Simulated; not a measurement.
The calculation used DFT PBE, scalar-relativistic, plane waves, PAW. Settings: cutoff 420 eV, Γ-centred meshes spaced at most about 0.3 Å⁻¹, and about 0.25 Å⁻¹ or finer for metals (2π included), Gaussian smearing. No spin polarisation.

Temperature and zero-point effects are left out.

**Question.** Order these relaxed structures of In₃SbO₄ by energy, lowest first, with the energy over the lowest of them.
A. Space group P4/mmm (No. 123), tetragonal, a = 3.867 Å, c = 9.062 Å. Around In on a site of symmetry 4mm lie 4 O at 2.12 Å, 4 In at 3.51 Å and 4 Sb at 3.59 Å; In on a site of symmetry 4/mmm has 8 O at 2.35 Å; Sb is surrounded by 8 In at 3.59 Å, 8 O at 3.74 Å and 4 Sb at 3.87 Å; O has 2 In at 2.12 Å, 2 In at 2.35 Å, 5 O at 2.67–2.73 Å and 2 Sb at 3.74 Å.
B. Space group Pmm2 (No. 25), orthorhombic, a = 3.282 Å, b = 3.451 Å, c = 11.017 Å. In on its first site has 1 O at 2.20 Å and 4 O at 2.41 Å; In on its second site is surrounded by 1 O at 2.31 Å and 4 O at 2.49 Å; around Sb lie 1 O at 2.06 Å and 4 O at 2.43 Å; O on its first site is surrounded by 1 Sb at 2.06 Å and 4 In at 2.49 Å; 4 more sites not described.
C. Space group P1 (No. 1), triclinic, a = 5.253 Å, b = 5.622 Å, c = 5.726 Å, α = 105.4°, β = 94.1°, γ = 106.4°. In on its first site is surrounded by 4 O at 2.04–2.10 Å; In on its second site has 4 O at 2.17–2.30 Å and 1 Sb at 3.03 Å; Sb has 1 O at 2.01 Å, 2 In at 2.89–3.03 Å and 1 O at 3.03 Å; O on its first site is surrounded by 3 In at 2.04–2.17 Å; 4 more sites not described.
D. Space group Pmm2 (No. 25), orthorhombic, a = 3.243 Å, b = 5.920 Å, c = 7.472 Å. Around In on its first site lie 2 O at 2.11 Å and 4 O at 2.31 Å; around In on its second site lie 2 O at 2.44 Å; Sb has 2 O at 2.16 Å; around O on its first site lie 1 In at 2.11 Å, 2 In at 2.24 Å, 1 In at 2.44 Å and 1 O at 2.56 Å; 2 more sites not described.

**Answer.** C (0 meV/atom), D (106 meV/atom), B (145 meV/atom), A (195 meV/atom). Origin: A, B and D, invented; C, invented, then shaken at random and relaxed again.

Weakly bound directions are ill-defined at this level, which has no dispersion term (Pmm2 at 17.9 Å³/atom, P4/mmm), and this can change margins and order among such cells. Spin–orbit coupling, which can matter for Sb, is left out. Cells relaxed within their symmetry can be saddle points. Some structure types and database cells were kept out of the candidates from the start, so a known form may be missing.
